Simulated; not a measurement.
Method: DFT PBE, scalar-relativistic, plane waves, PAW. All cells share a 420 eV cutoff and Γ-centred k meshes spaced at most about 0.3 Å⁻¹ (about 0.25 or finer for metals, 2π included). No spin polarisation.

These are static total energies at zero pressure.

Two relaxed structures of La3N:

A.

```
La N
1.0
     5.08639    0.00000    0.00000
    -2.54319    4.40494    0.00000
     0.00000    0.00000    4.91825
La N
3 1
Direct
  0.33333 0.66667 0.50000
  0.66667 0.33333 0.50000
  0.00000 0.00000 0.00000
  0.00000 0.00000 0.50000
```

B.

```
La N
1.0
     4.68973    0.00000    0.00000
     0.00000    4.68973    0.00000
     0.00000    0.00000    6.72190
La N
3 1
Direct
  0.50000 0.00000 0.10095
  0.00000 0.50000 0.10095
  0.50000 0.50000 0.64645
  0.50000 0.50000 0.98101
```

Problem. Which would you expect to be lower, and how large is the difference?

Solution. B is lower, by 98 meV/atom. A has the Li3N type, space group P6/mmm (No. 191), 27.5 Å³/atom and no gap on its mesh; B has space group P4mm (No. 99), 37.0 Å³/atom and no gap. Counting La atoms around N (those within 1.25 times the shortest such distance or 1.15 times the sum of covalent radii; a plus sign parts nearer from farther groups), A has N 2+6 and B has N 1+4. The lower one is the more open, so pressure narrows the difference. In A, around La on a site of symmetry -6m2 lie 3 N at 2.94 Å, 3 La at 2.94 Å and 6 La at 3.83 Å; La on a site of symmetry 6/mmm is surrounded by 2 N at 2.46 Å and 12 La at 3.83 Å; N is surrounded by 2 La at 2.46 Å and 6 La at 2.94 Å. In B, La on a site of symmetry 2mm is surrounded by 2 N at 2.48 Å, 4 La at 3.32 Å, 2 La at 3.85 Å and 2 La at 4.35 Å; around La on a site of symmetry 4mm lie 1 N at 2.25 Å, 4 La at 3.85 Å and 4 La at 4.35 Å; around N lie 1 La at 2.25 Å and 4 La at 2.48 Å. Both come from invented guesses.

Cells relaxed within their symmetry can be saddle points.
